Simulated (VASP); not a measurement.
# MoS2 in VASP: a series of runs

Aim: see how the results for MoS2 move with the level of theory and the settings. Levels: r2SCAN, PBE. Tasks: relaxation of the atoms, single point.

Everything below comes from runs of VASP 6.6.1. Logs are shortened: lines on timing, memory, paths and dates and some standing lists are left out, and cuts for length are marked.

**1. The slab as given**

The cell holds a slab with vacuum, 3 atoms: a = 3.160 Å, b = 3.160 Å, c = 20.000 Å, α = 90.00°, β = 90.00°, γ = 120.00°.

**2. Relaxation of the atoms, r2SCAN**

Input file INCAR:

```
SYSTEM = MoS2
ALGO     = Normal         ! electronic algorithm
EDIFF    = 1E-7           ! SCF threshold, eV
EDIFFG   = -0.01          ! ionic threshold
ENCUT    = 520            ! plane-wave cutoff, eV
IBRION   = 2              ! ionic algorithm
ISIF     = 2              ! what is computed and relaxed
ISMEAR   = -1             ! smearing method
KPAR     = 4            
LASPH    = .True.         ! aspherical terms in the spheres
LCHARG   = .False.        ! write CHGCAR
LMIXTAU  = .True.       
LREAL    = .False.        ! projectors in reciprocal space
LWAVE    = .False.        ! write WAVECAR
METAGGA  = R2SCAN         ! meta-GGA
NELM     = 80             ! most SCF steps
NSW      = 40             ! ionic steps
PREC     = Accurate       ! precision mode
SIGMA    = 0.05           ! smearing width, eV
```

Input file KPOINTS:

```
k-points
0
Gamma
  12 12 1
  0 0 0
```

Input file POSCAR:

```
MoS2
1.0
    3.1600000000      0.0000000000      0.0000000000
   -1.5800000000      2.7366402760      0.0000000000
    0.0000000000      0.0000000000     20.0000000000
Mo S
1 2
Direct
    0.3333333333      0.6666666667      0.5000000000
    0.6666666667      0.3333333333      0.5782500000
    0.6666666667      0.3333333333      0.4217500000
```

Potentials or basis: VASP PAW PBE potentials, release 64 (Mo_sv, S).

Command:

```console
cat potpaw_PBE.64/Mo_sv/POTCAR potpaw_PBE.64/S/POTCAR > POTCAR
mpirun -np 4 vasp_std > vasp.out
```

OUTCAR:

```text
SYSTEM = MoS2
   EDIFF = 1E-7
   EDIFFG = -0.01
   ENCUT = 520
   IBRION = 2
   ISIF = 2
   ISMEAR = -1
   LASPH = .True.
   LREAL = .False.
   METAGGA = R2SCAN
   NELM = 80
   NSW = 40
   PREC = Accurate

 ion  position               nearest neighbor table
   1  0.333  0.667  0.500-   2 2.40   3 2.40   2 2.40   3 2.40   2 2.40   3 2.40
   2  0.667  0.333  0.578-   1 2.40   1 2.40   1 2.40
   3  0.667  0.333  0.422-   1 2.40   1 2.40   1 2.40

  LATTYP: Found a hexagonal cell.
 ALAT       =     3.1600000000
 C/A-ratio  =     6.3291139241

  Lattice vectors:

 A1 = (   3.1600000000,   0.0000000000,   0.0000000000)
 A2 = (  -1.5800000000,   2.7366402760,   0.0000000000)
 A3 = (   0.0000000000,   0.0000000000,  20.0000000000)

Analysis of symmetry for initial positions (statically):
=====================================================================
 Subroutine PRICEL returns:
 Original cell was already a primitive cell.

 Routine SETGRP: Setting up the symmetry group for a
 hexagonal supercell.

 Subroutine GETGRP returns: Found 12 space group operations
 (whereof 12 operations were pure point group operations)
 out of a pool of 24 trial point group operations.

The static configuration has the point symmetry D_3h.

Analysis of symmetry for dynamics (positions and initial velocities):
=====================================================================
 Subroutine PRICEL returns:
 Original cell was already a primitive cell.

 Routine SETGRP: Setting up the symmetry group for a
 hexagonal supercell.

 Subroutine GETGRP returns: Found 12 space group operations
 (whereof 12 operations were pure point group operations)
 out of a pool of 24 trial point group operations.

The dynamic configuration has the point symmetry D_3h.

 Subroutine INISYM returns: Found 12 space group operations
 (whereof 12 operations are pure point group operations),
 and found     1 'primitive' translations

----------------------------------------------------------------------------------------

                                     Primitive cell

  volume of cell :     172.9557

  direct lattice vectors                    reciprocal lattice vectors
     3.160000000  0.000000000  0.000000000     0.316455696  0.182705781  0.000000000
    -1.580000000  2.736640276  0.000000000     0.000000000  0.365411563  0.000000000
     0.000000000  0.000000000 20.000000000     0.000000000  0.000000000  0.050000000

  length of vectors
     3.160000000  3.160000000 20.000000000     0.365411563  0.365411563  0.050000000

  position of ions in fractional coordinates (direct lattice)
     0.333333333  0.666666667  0.500000000
     0.666666667  0.333333333  0.578250000
     0.666666667  0.333333333  0.421750000

  ion indices of the primitive-cell ions
   primitive index   ion index
                 1           1
                 2           2
                 3           3

----------------------------------------------------------------------------------------

 KPOINTS: k-points

Automatic generation of k-mesh.
 Grid dimensions read from file:
 generate k-points for:   12   12    1

 Generating k-lattice:

  Cartesian coordinates                     Fractional coordinates (reciprocal lattice)
     0.026371308  0.015225482  0.000000000     0.083333333  0.000000000  0.000000000
     0.000000000  0.030450964  0.000000000     0.000000000  0.083333333  0.000000000
     0.000000000  0.000000000  0.050000000     0.000000000  0.000000000  1.000000000

  Length of vectors
     0.030450964  0.030450964  0.050000000

  Shift w.r.t. Gamma in fractional coordinates (k-lattice)
[... 49 lines left out ...]
   NSW    =     40    number of steps for IOM
   IBRION =      2    ionic relax: 0-MD 1-quasi-New 2-CG
   NFREE  =      1    steps in history (QN), initial steepest desc. (CG)
   ISIF   =      2    stress and relaxation
   ISYM   =      2    0-nonsym 1-usesym 2-fastsym
   POTIM  = 0.5000    time-step for ionic-motion
   TEBEG  =    0.0;   TEEND  =   0.0 temperature during run
   PSTRESS=    0.0 pullay stress
   NELECT =      26.0000    total number of electrons
   NUPDOWN=      -1.0000    fix difference up-down
   EMIN   =  10.00;   EMAX   =-10.00  energy-range for DOS
   EFERMI =   0.00;   METHOD = LEGACY
   ISMEAR =    -1;   SIGMA  =   0.05  broadening in eV -4-tet -1-fermi 0-gaus
   EFERMI_NEDOS =   21; number of points for ismear=-14 and -15
   IALGO  =     38    algorithm
   IMIX   =      4    mixing-type and parameters
     AMIX     =   0.40;   BMIX     =  1.00
     AMIX_MAG =   1.60;   BMIX_MAG =  1.00
  volume/ion in A,a.u.               =      57.65       389.05
  Fermi-wavevector in a.u.,A,eV,Ry     =   0.870471  1.644952 10.309405  0.757720
  Thomas-Fermi vector in A             =   1.989441
   LORBIT       =      0    0 simple, 1 ext, 2 COOP (PROOUT), +10 PAW based schemes
   METAGGA = R2SCAN    functional components
   LHFCALC =     F    Hartree Fock is set to
   AEXX    =    0.0000 exact exchange contribution
   IVDW    =     0    specifies the selected vdW correction
   LEPSILON=     F    determine dielectric tensor
   LRPA    =     F    only Hartree local field effects (RPA)
 conjugate gradient relaxation of ions
 non-spin polarized calculation
  energy-cutoff  :      520.00
  volume of cell :      172.96
 maximum number of plane-waves:      4676
 NGX is ok and might be reduce to    24
   NGX = 11   NGY = 11   NGZ = 75

--------------------------------------- Ionic step        1  -------------------------------------------

 number of electron      26.0000001 magnetization

 Free energy of the ion-electron system (eV)
  ---------------------------------------------------
  ext. energy  EPLUGINS =         0.00000000
  ---------------------------------------------------
  free energy    TOTEN  =       -44.99474284 eV

  energy without entropy =      -44.99474284  energy(sigma->0) =      -44.99474284

------------------------ aborting loop EDIFF was not reached (unconverged)  ----------------------------

  FORCE on cell =-STRESS in cart. coord.  units (eV):
  Direction    XX          YY          ZZ          XY          YZ          ZX
  --------------------------------------------------------------------------------------
  -------------------------------------------------------------------------------------
  Total        0.6525105      0.6525105     -0.3131987      0.0000000      0.0000000      0.0000000
  in kB        6.0445405      6.0445405     -2.9013210      0.0000000      0.0000000      0.0000000
  external PRESSURE =       3.0625867 kB  Pullay stress =       0.0000000 kB

 VOLUME and BASIS-vectors are now :
 -----------------------------------------------------------------------------
  energy-cutoff  :      520.00
  volume of cell :      172.96
      direct lattice vectors                 reciprocal lattice vectors
     3.160000000  0.000000000  0.000000000     0.316455696  0.182705781  0.000000000
    -1.580000000  2.736640276  0.000000000     0.000000000  0.365411563  0.000000000
     0.000000000  0.000000000 20.000000000     0.000000000  0.000000000  0.050000000

 POSITION                                       TOTAL-FORCE (eV/Angst)
 -----------------------------------------------------------------------------------
     -0.00000      1.82443     10.00000        -0.000000      0.000000      0.000000
      1.58000      0.91221     11.56500         0.000000     -0.000000     -0.094314
      1.58000      0.91221      8.43500         0.000000     -0.000000      0.094314
 -----------------------------------------------------------------------------------
    total drift:                                0.000000     -0.000000     -0.000000

  FREE ENERGIE OF THE ION-ELECTRON SYSTEM (eV)
  ---------------------------------------------------
  free  energy   TOTEN  =       -44.9947428427 eV

  energy  without entropy=      -44.9947428421  energy(sigma->0) =      -44.99474284

--------------------------------------- Ionic step        2  -------------------------------------------

 number of electron      26.0000001 magnetization

 Free energy of the ion-electron system (eV)
  ---------------------------------------------------
  ext. energy  EPLUGINS =         0.00000000
  ---------------------------------------------------
  free energy    TOTEN  =       -44.99520692 eV

  energy without entropy =      -44.99520692  energy(sigma->0) =      -44.99520692

 E-fermi :  -1.2192     XC(G=0):  -3.8826

 val. band max:       -2.1628027714   @ k =   0.3333   0.3333   0.0000
 cond. band min:      -0.3001099422   @ k =   0.3333   0.3333   0.0000
 fundamental gap:      1.8626928292
 Fermi energy:        -1.2192195725

 k-point     1 :       0.0000    0.0000    0.0000
  band No.  band energies     occupation
      1     -64.9337      2.00000
      2     -38.3622      2.00000
      3     -38.1235      2.00000
      4     -38.1235      2.00000
      5     -16.9955      2.00000
      6     -15.6054      2.00000
[... 357 lines left out ...]
      4     -38.2615      2.00000
      5     -14.6931      2.00000
      6     -14.6627      2.00000
[... 9 lines left out ...]
     16       1.6844      0.00000
     17       3.1693      0.00000

------------------------ aborting loop because EDIFF is reached ----------------------------------------

  FORCE on cell =-STRESS in cart. coord.  units (eV):
  Direction    XX          YY          ZZ          XY          YZ          ZX
  --------------------------------------------------------------------------------------
  -------------------------------------------------------------------------------------
  Total        0.7450960      0.7450960     -0.0319626      0.0000000      0.0000000     -0.0000000
  in kB        6.9022078      6.9022078     -0.2960857      0.0000000      0.0000000     -0.0000000
  external PRESSURE =       4.5027766 kB  Pullay stress =       0.0000000 kB

 VOLUME and BASIS-vectors are now :
 -----------------------------------------------------------------------------
  energy-cutoff  :      520.00
  volume of cell :      172.96
      direct lattice vectors                 reciprocal lattice vectors
     3.160000000  0.000000000  0.000000000     0.316455696  0.182705781  0.000000000
    -1.580000000  2.736640276  0.000000000     0.000000000  0.365411563  0.000000000
     0.000000000  0.000000000 20.000000000     0.000000000  0.000000000  0.050000000

 POSITION                                       TOTAL-FORCE (eV/Angst)
 -----------------------------------------------------------------------------------
     -0.00000      1.82443     10.00000        -0.000000      0.000000      0.000000
      1.58000      0.91221     11.56045         0.000000     -0.000000     -0.005566
      1.58000      0.91221      8.43955         0.000000     -0.000000      0.005566
 -----------------------------------------------------------------------------------
    total drift:                               -0.000000      0.000000     -0.000000

  FREE ENERGIE OF THE ION-ELECTRON SYSTEM (eV)
  ---------------------------------------------------
  free  energy   TOTEN  =       -44.9952069240 eV

  energy  without entropy=      -44.9952069233  energy(sigma->0) =      -44.99520692

 reached required accuracy - stopping structural energy minimisation
```

It took 3.9 min on 4 MPI ranks of Intel Xeon Platinum 8488C (Sapphire Rapids), shared host; peak memory 0.34 GiB.

Results:

```yaml
Free_energy: -44.9952 eV
Energy_gained_by_relaxing: 0.2 meV/atom
Ionic_steps: 2
Largest_force_after_relaxing: 0.006 eV/Å
Band_gap_on_the_k_mesh: 1.86 eV, direct
```

Forces in eV/Å, atoms in the order of the input:
```
Mo   0.000  0.000  0.000
S    0.000  0.000 -0.006
S    0.000  0.000  0.006
```

Step by step:
| step | energy change (eV) | largest force (eV/Å) | pressure (GPa) |
| --- | --- | --- | --- |
| 1 | 0.0000 | 0.0943 | 0.31 |
| 2 | -0.0005 | 0.0056 | 0.45 |

Final structure:
```
CELL_PARAMETERS angstrom
3.16000 0.00000 0.00000
-1.58000 2.73664 0.00000
0.00000 0.00000 20.00000
ATOMIC_POSITIONS crystal
Mo 0.33333 0.66667 0.50000
S 0.66667 0.33333 0.57802
S 0.66667 0.33333 0.42198
```

Caveat: the PAW data sets were made with another functional, which shifts forces and pressure a little. r2SCAN opens gaps a little over a GGA but as a rule still falls short of measured ones.

**3. Single point, r2SCAN, spin-orbit coupling, no magnetisation**

Input file INCAR:

```
SYSTEM = MoS2
ALGO     = Normal         ! electronic algorithm
EDIFF    = 1E-7           ! SCF threshold, eV
ENCUT    = 520            ! plane-wave cutoff, eV
GGA_COMPAT= .False.      
ISIF     = 2              ! what is computed and relaxed
ISMEAR   = -1             ! smearing method
KPAR     = 4            
LASPH    = .True.         ! aspherical terms in the spheres
LCHARG   = .False.        ! write CHGCAR
LMAXMIX  = 4              ! l up to which the mixer works
LMIXTAU  = .True.       
LORBIT   = 11             ! projections on sites
LREAL    = .False.        ! projectors in reciprocal space
LSORBIT  = .True.         ! spin-orbit coupling
LWAVE    = .False.        ! write WAVECAR
MAGMOM   = 0 0 0 0 0 0 0 0 0 ! initial moments
METAGGA  = R2SCAN         ! meta-GGA
NELM     = 80             ! most SCF steps
PREC     = Accurate       ! precision mode
SIGMA    = 0.05           ! smearing width, eV
```

KPOINTS is that of step 2.

Input file POSCAR:

```
MoS2                                    
1.0
    3.1600000000      0.0000000000      0.0000000000
   -1.5800000000      2.7366402760      0.0000000000
    0.0000000000      0.0000000000     20.0000000000
  Mo              S             
     1     2
Direct
     0.3333333332999970    0.6666666667000030    0.5000000000000000
     0.6666666667000030    0.3333333332999970    0.5780225032746686
     0.6666666667000030    0.3333333332999970    0.4219774967253314
```

Potentials or basis: VASP PAW PBE potentials, release 64 (Mo_sv, S).

Command:

```console
cat potpaw_PBE.64/Mo_sv/POTCAR potpaw_PBE.64/S/POTCAR > POTCAR
mpirun -np 4 vasp_ncl > vasp.out
```

Run time: 26 min. Hardware: 4 MPI ranks of Intel Xeon Platinum 8488C (Sapphire Rapids), shared host; peak memory 1.1 GiB.

Results (log left out):

```yaml
Free_energy: -45.0900 eV
Valence_electrons_inside_the_program's_atomic_spheres: Mo 12.43; S 3.73
```

Forces in eV/Å, atoms in the order of the input:
```
Mo   0.000  0.000  0.000
S    0.000  0.000 -0.002
S    0.000  0.000  0.002
```

Caveat: the PAW data sets were made with another functional, which shifts forces and pressure a little.

**4. Relaxation of the atoms, PBE**

Input file INCAR:

```
SYSTEM = MoS2
ALGO = Normal
EDIFF = 1E-7
EDIFFG = -0.02
ENCUT = 520
GGA = PE
IBRION = 2
ISIF = 2
ISMEAR = -1
LASPH = .True.
LCHARG = .False.
LREAL = .False.
LWAVE = .False.
NELM = 60
NSW = 40
PREC = Accurate
SIGMA = 0.05
```

KPOINTS is that of step 3.

Input file POSCAR:

```
MoS2
1.0
    3.1600000000      0.0000000000      0.0000000000
   -1.5800000000      2.7366402760      0.0000000000
    0.0000000000      0.0000000000     20.0000000000
Mo S
1 2
Direct
    0.3333333333      0.6666666667      0.5000000000
    0.6666666667      0.3333333333      0.5782500000
    0.6666666667      0.3333333333      0.4217500000
```

Command:

```console
cat potpaw_PBE.64/Mo_sv/POTCAR potpaw_PBE.64/S/POTCAR > POTCAR
mpirun -np 1 vasp_std > vasp.out
```

Run time: 89 s. Hardware: 1 thread of Intel Xeon Platinum 8488C (Sapphire Rapids), shared host; peak memory 0.3 GiB.

Results (log left out):

```yaml
Free_energy: -21.8473 eV
Energy_gained_by_relaxing: 0.2 meV/atom
Ionic_steps: 2
Largest_force_after_relaxing: 0.009 eV/Å
Band_gap_on_the_k_mesh: 1.77 eV, direct
```

Forces on the atoms (eV/Å):
```
Mo   0.000  0.000  0.000
S    0.000  0.000  0.009
S    0.000  0.000 -0.009
```

Step by step:
```csv
step,energy change (eV),largest force (eV/Å),pressure (GPa)
1,0.0000,0.0998,0.58
2,-0.0005,0.0092,0.43
```

Final structure:
```yaml
crystal:
  lattice:
    - [3.16000, 0.00000, 0.00000]
    - [-1.58000, 2.73664, 0.00000]
    - [0.00000, 0.00000, 20.00000]
  atoms:
    - { symbol: Mo, position: [0.33333, 0.66667, 0.50000] }
    - { symbol: S, position: [0.66667, 0.33333, 0.57849] }
    - { symbol: S, position: [0.66667, 0.33333, 0.42151] }
```

Levels at points of the mesh, in eV from the valence-band top:
| k point | band 9 | band 10 | band 11 | band 12 | band 13 | band 14 | band 15 | band 16 | band 17 |
| --- | --- | --- | --- | --- | --- | --- | --- | --- | --- |
| (0.00, 0.00, 0.00) | -2.56 | -1.85 | -1.44 | -1.44 | -0.08 | 2.82 | 2.82 | 3.05 | 3.05 |
| (0.50, 0.00, 0.00) | -4.10 | -3.14 | -1.94 | -0.91 | -0.64 | 2.33 | 2.83 | 3.91 | 4.35 |

**5. Single point, PBE, spin-orbit coupling, no magnetisation**

Input file INCAR:

```
  ALGO = Normal
  EDIFF = 1E-7
  ENCUT = 520
  GGA = PE
  GGA_COMPAT = False
  ISIF = 2
  ISMEAR = -1
  LASPH = True
  LCHARG = False
  LMAXMIX = 4
  LNONCOLLINEAR = True
  LORBIT = 11
  LREAL = False
  LSORBIT = True
  LWAVE = False
  MAGMOM = 0 0 0 0 0 0 0 0 0
  NELM = 60
  PREC = Accurate
  SIGMA = 0.05
```

Input file KPOINTS:

```
k-points
0
Gamma
  12 12 1
```

Input file POSCAR:

```
MoS2                                    
1.0
    3.1600000000      0.0000000000      0.0000000000
   -1.5800000000      2.7366402760      0.0000000000
    0.0000000000      0.0000000000     20.0000000000
  Mo              S             
     1     2
Direct
     0.3333333332999970    0.6666666667000030    0.5000000000000000
     0.6666666667000030    0.3333333332999970    0.5784906813796732
     0.6666666667000030    0.3333333332999970    0.4215093186203268
```

Command:

```console
cat potpaw_PBE.64/Mo_sv/POTCAR potpaw_PBE.64/S/POTCAR > POTCAR
mpirun -np 1 vasp_ncl > vasp.out
```

Wall time 9.9 min (1 thread of Intel Xeon Platinum 8488C (Sapphire Rapids), shared host); peak memory 0.77 GiB.

The run converged. Its results:

```
Free energy                                           : -21.9456 eV
Largest force                                         : 0.012 eV/Å
Valence electrons inside the program's atomic spheres : Mo 12.46; S 3.70
```

Forces on the atoms (eV/Å):
```
Mo   0.000  0.000  0.000
S    0.000  0.000  0.012
S    0.000  0.000 -0.012
```

**6. Overview**

```tsv
task	level	spin	cell	gap on the mesh (eV)	largest force (eV/Å)
relaxation of the atoms	r2SCAN	off	atoms relaxed	1.86	0.01
single point	r2SCAN	SOC, no magnetisation	as given	-	-
relaxation of the atoms	PBE	off	atoms relaxed	1.77	0.01
single point	PBE	SOC, no magnetisation	as given	-	0.01
```

Alike in all rows: potentials or basis VASP PAW PBE potentials, release 64 (Mo_sv, S); k mesh 12 × 12 × 1; cutoff (eV) 520; smearing fermi-dirac 0.05 eV.

Caveats: the PAW data sets were made with another functional, which shifts forces and pressure a little (some runs).

Total energies depend on the potentials used, so only differences within one code and one set of settings carry meaning.
